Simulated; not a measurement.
## Zr, fcc: geometry optimisation

These are results of DFT, r2SCAN, plane waves (500 eV) with PAW, scalar-relativistic, not measurements. (PAW data from PBE, frozen cores regenerated.)

k-point mesh 12×12×12, Fermi-Dirac smearing 0.1 eV, no spin polarisation. Cell and atoms relax.

Starting structure:

```yaml
crystal:
  lattice:
    - [0.00000, 2.26633, 2.26633]
    - [2.26633, 0.00000, 2.26633]
    - [2.26633, 2.26633, 0.00000]
  atoms:
    - { symbol: Zr, position: [0.00000, 0.00000, 0.00000] }
```

Q: What cell does the relaxation end in?

A: Fm-3m with a = 4.536 Å; 23.34 Å³ per atom against 23.28 at the start (0.3 %).

Q: How much energy does the relaxation gain?

A: 0.0 meV per atom.

Path of the relaxation (the plane waves are chosen anew near the end, which can shift the energy a little):

```tsv
step	E − E(final) (meV/atom)	V (Å³/atom)	P (GPa)	max force (eV/Å)
0	0.05	23.281	0.22	0.000
1	0.10	23.389	-0.19	0.000
2	0.04	23.340	0.00	0.000
3	0.00	23.340	0.00	0.000
```

Run time: the r2SCAN relaxation behind this needed 14 s on one thread of Intel Xeon Platinum 8259CL (Skylake/Cascade Lake). Command: `dft run input.yaml --threads 1 --pin off --max-ram 3584MiB --backend cpu --events-out ev --progress --plain --runs-dir out`. The host was shared with other jobs. The program was a development build.
